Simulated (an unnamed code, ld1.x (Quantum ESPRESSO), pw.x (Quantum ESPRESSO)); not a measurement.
From atom to crystal: TM potential for Al (Z = 13)

aluminium, norm-conserving Troullier–Martins (Kleinman–Bylander form), made with ld1.x (Quantum ESPRESSO) 7.5 (PBE, scalar-relativistic). Core [Ne], reference 3s1 3p2. Waves: 3p (bound): rc 2.65 bohr; 3d channel at -0.2 Ry: rc 2.00 bohr; 3s (bound): rc 1.70 bohr. Local part: the s channel. Core correction: a·sin(br)/r model core inside 1.70 bohr.

Crystal test: diamond Al in pw.x 7.5, no spin, 8³ k-points, Fermi–Dirac smearing 0.01 Ry, cutoffs 50/200 Ry. The reference is all-electron LAPW (unnamed code) with the same functional, mesh and smearing; V0 and B0 come from Birch–Murnaghan fits to the pressures at five volumes. Errors are pseudo minus all-electron; Δ is the rms difference of the E(V) curves that follow from these fits, minima aligned, over ±6 % about the mean V0. Mesh and smearing are coarse, so the numbers serve the comparison and aren't converged zero-temperature values; the lattice is a test structure that the element need not adopt.

```tsv
V (Å³/atom)	P all-electron (GPa)	P pseudo (GPa)
26.322	2.08	1.95
27.014	0.96	0.83
27.707	-0.02	-0.14
28.400	-0.88	-1.00
29.092	-1.64	-1.76
```

All-electron: a0 = 6.051 Å (V0 = 27.69 Å³/atom), B0 = 36.9 GPa.

Pseudopotential: mean pressure error (GPa): -0.12; a0 (Å): 6.044; a0 error (%): -0.11; B0 error (%): +1.1; Δ (meV/atom): 0.7. The largest radius (2.65 bohr) exceeds half the bond length (2.48 bohr), so the spheres overlap, which is one possible source of error among others.

At the middle volume, how do free energy and pressure move when the wave cutoff is lowered (ecutrho kept at four times it)?

| cutoff (Ry) | shift of F (meV/atom) | shift of P (GPa) |
| --- | --- | --- |
| 22 | +23.1 | -0.31 |
| 30 | +3.1 | -0.10 |
| 40 | +0.5 | +0.01 |

Input at the middle volume:

```
&control
  calculation='scf', prefix='x', pseudo_dir='./', outdir='./tmp', tstress=.true., disk_io='none'
/
&system
  ibrav=0, nat=2, ntyp=1, ecutwfc=50, ecutrho=200, nbnd=10,
  occupations='smearing', smearing='fd', degauss=0.01
/
&electrons
  conv_thr=1e-09, mixing_beta=0.4, electron_maxstep=70
/
ATOMIC_SPECIES
Al 1.0 Al.UPF
CELL_PARAMETERS angstrom
  0.00000000 3.02595990 3.02595990
  3.02595990 0.00000000 3.02595990
  3.02595990 3.02595990 0.00000000
ATOMIC_POSITIONS crystal
Al 0.0000 0.0000 0.0000
Al 0.2500 0.2500 0.2500
K_POINTS automatic
8 8 8 0 0 0
```

```bash
pw.x < Al.scf.in > Al.scf.out
```

Lines of the output:

```
Message from routine setup:
     using ibrav=0 with symmetry is DISCOURAGED, use correct ibrav instead
     lattice parameter (alat)  =       8.0868  a.u.
     unit-cell volume          =     373.9522 (a.u.)^3
     number of electrons       =         6.00
     number of Kohn-Sham states=           10
     kinetic-energy cutoff     =      50.0000  Ry
     charge density cutoff     =     200.0000  Ry
     scf convergence threshold =      1.0E-09
     Exchange-correlation= PBE
     number of k points=    29  Fermi-Dirac smearing, width (Ry)=  0.0100
     iteration #  1     ecut=    50.00 Ry     beta= 0.40
     total energy              =      -8.65699967 Ry
     estimated scf accuracy    <       0.03278575 Ry
     iteration #  2     ecut=    50.00 Ry     beta= 0.40
     total energy              =      -8.65516875 Ry
     estimated scf accuracy    <       0.00863630 Ry
     iteration #  3     ecut=    50.00 Ry     beta= 0.40
     total energy              =      -8.65566979 Ry
     estimated scf accuracy    <       0.00006262 Ry
     iteration #  4     ecut=    50.00 Ry     beta= 0.40
     total energy              =      -8.65567586 Ry
     estimated scf accuracy    <       0.00000040 Ry
     iteration #  5     ecut=    50.00 Ry     beta= 0.40
     total energy              =      -8.65567602 Ry
     estimated scf accuracy    <       0.00000001 Ry
     iteration #  6     ecut=    50.00 Ry     beta= 0.40
     total energy              =      -8.65567602 Ry
     estimated scf accuracy    <          1.8E-09 Ry
     iteration #  7     ecut=    50.00 Ry     beta= 0.40
     the Fermi energy is     2.7201 ev
!    total energy              =      -8.65567602 Ry
     estimated scf accuracy    <          3.7E-11 Ry
     smearing contrib. (-TS)   =      -0.00700944 Ry
     The total energy is F=E-TS. E is the sum of the following terms:
     one-electron contribution =       2.92672690 Ry
     hartree contribution      =       0.40717905 Ry
     xc contribution           =      -3.50422588 Ry
     ewald contribution        =      -8.47834666 Ry
     convergence has been achieved in   7 iterations
          total   stress  (Ry/bohr**3)                   (kbar)     P=       -1.45
     Message from routine punch:
     Nothing written, as per user request (disk_io='none')
```

The 8 pw.x runs together took about 93 s on one core of a shared server CPU.
